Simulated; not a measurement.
Geometry optimisation: input, command and trajectory.

```yaml
crystal:
  lattice:
    - [0.0, 2.4294217572, 2.4294217572]
    - [2.4294217572, 0.0, 2.4294217572]
    - [2.4294217572, 2.4294217572, 0.0]
  atoms:
    - { symbol: Os, position: [0.5, 0.5, 0.5] }
    - { symbol: Ir, position: [0.0, 0.0, 0.0] }
basis:
  ecutwfc: 420
kpoints:
  mp_grid: { grid: [6, 6, 6] }
hamiltonian:
  xc: pbe
scf:
  occupations: { method: gaussian, width: 0.1 }
  lower_state_search: "off"
output:
  forces: true
  stress: true
  eigenvalues: true
relax:
  adjacent_minimum: "off"
  f_tol: 0.04
  max_steps: 70
  cell: { stress_tol: 0.4 }
```

```bash
dft run input.yaml --threads 1 --pin off --max-ram 2560MiB --backend cpu --events-out ev --progress --plain --runs-dir out
```

Method: DFT PBE, scalar-relativistic, plane waves, PAW.

Of 5 frames 5 are shown, positions in Å and forces in eV/Å; the SCF threshold varies from step to step. Steps run on the plane waves of an earlier cell, with a Pulay correction in the pressure. The basis is chosen afresh for the last frame, the zero of the energies, and at times for earlier ones too; energy and pressure step there, also at an unchanged geometry.

```xyz
2
Lattice="0.0000 2.4294 2.4294 2.4294 0.0000 2.4294 2.4294 2.4294 0.0000" Properties=species:S:1:pos:R:3:forces:R:3 pbc="T T T" step=1 free_energy_over_end_meV_per_atom=434.18 pressure_GPa=63.11
Os    2.4294    2.4294    2.4294    0.0000    0.0000    0.0000
Ir    0.0000    0.0000    0.0000    0.0000    0.0000    0.0000
2
Lattice="0.0000 2.5479 2.5479 2.5479 0.0000 2.5479 2.5479 2.5479 0.0000" Properties=species:S:1:pos:R:3:forces:R:3 pbc="T T T" step=2 free_energy_over_end_meV_per_atom=8.12 pressure_GPa=6.12
Os    2.5479    2.5479    2.5479    0.0000    0.0000    0.0000
Ir    0.0000    0.0000    0.0000    0.0000    0.0000    0.0000
2
Lattice="0.0000 2.5620 2.5620 2.5620 0.0000 2.5620 2.5620 2.5620 0.0000" Properties=species:S:1:pos:R:3:forces:R:3 pbc="T T T" step=3 free_energy_over_end_meV_per_atom=1.73 pressure_GPa=1.49
Os    2.5620    2.5620    2.5620    0.0000    0.0000    0.0000
Ir    0.0000    0.0000    0.0000    0.0000    0.0000    0.0000
2
Lattice="0.0000 2.5666 2.5666 2.5666 0.0000 2.5666 2.5666 2.5666 0.0000" Properties=species:S:1:pos:R:3:forces:R:3 pbc="T T T" step=4 free_energy_over_end_meV_per_atom=1.33 pressure_GPa=0.06
Os    2.5666    2.5666    2.5666    0.0000    0.0000    0.0000
Ir    0.0000    0.0000    0.0000    0.0000    0.0000    0.0000
2
Lattice="0.0000 2.5666 2.5666 2.5666 0.0000 2.5666 2.5666 2.5666 0.0000" Properties=species:S:1:pos:R:3:forces:R:3 pbc="T T T" step=5 free_energy_over_end_meV_per_atom=0.00 pressure_GPa=0.17
Os    2.5666    2.5666    2.5666    0.0000    0.0000    0.0000
Ir    0.0000    0.0000    0.0000    0.0000    0.0000    0.0000
```

The start puts this composition into another compound's structure type, which needn't suit it. At the end the space group is Fm-3m (tolerance 0.05 Å).

It took 5.1 s on 1 thread of Intel(R) Xeon(R) Platinum 8488C (Sapphire Rapids), on a shared host, peak memory 0.35 GiB.

The k mesh is coarse. Spin–orbit coupling is left out, which can shift energies with elements as heavy as these.